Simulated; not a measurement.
All numbers below come from DFT PBE, scalar-relativistic, plane waves, PAW. Settings: cutoff 420 eV, Γ-centred meshes spaced at most about 0.3 Å⁻¹, and about 0.25 Å⁻¹ or finer for metals (2π included), Gaussian smearing. No spin polarisation.

These are static total energies at zero pressure.

Two relaxed structures of GaSi:

A.

```
Ga Si
1.0
     1.91974   -5.18115    0.00000
     1.91974    5.18115    0.00000
     0.00000    0.00000    3.56814
Ga Si
2 2
Direct
  0.84131 0.15869 0.75000
  0.15869 0.84131 0.25000
  0.58175 0.41825 0.75000
  0.41825 0.58175 0.25000
```

B.

```
Ga Si
1.0
     5.31215    0.00000    0.00000
     0.00000    3.53869    0.00000
     0.00000    0.00000    7.61577
Ga Si
4 4
Direct
  0.98532 0.25000 0.82899
  0.51468 0.75000 0.32899
  0.48532 0.25000 0.67101
  0.01468 0.75000 0.17101
  0.12843 0.25000 0.43460
  0.37157 0.75000 0.93460
  0.62843 0.25000 0.06540
  0.87157 0.75000 0.56540
```

Question: Which form is favoured at zero pressure, and by what margin per atom?

Answer: B is lower, by 7 meV/atom. A has the CrB type, space group Cmcm (No. 63), 17.7 Å³/atom and no gap on its mesh; B has the MnP type, space group Pnma (No. 62), 17.9 Å³/atom and no gap. Counting Si atoms around Ga (those within 1.25 times the shortest such distance or 1.15 times the sum of covalent radii; a plus sign parts nearer from farther groups), A has Ga 5+2 and B has Ga 5+1. A and B both hold Si–Si chains. Even the lower one lies +0.23 eV/atom against the reference forms of the elements (uncorrected), so neither is stable at this level. Both come from invented guesses.

The k mesh leaves some 4 meV/atom of noise in the energy of each metallic cell. Cells relaxed within their symmetry can be saddle points.
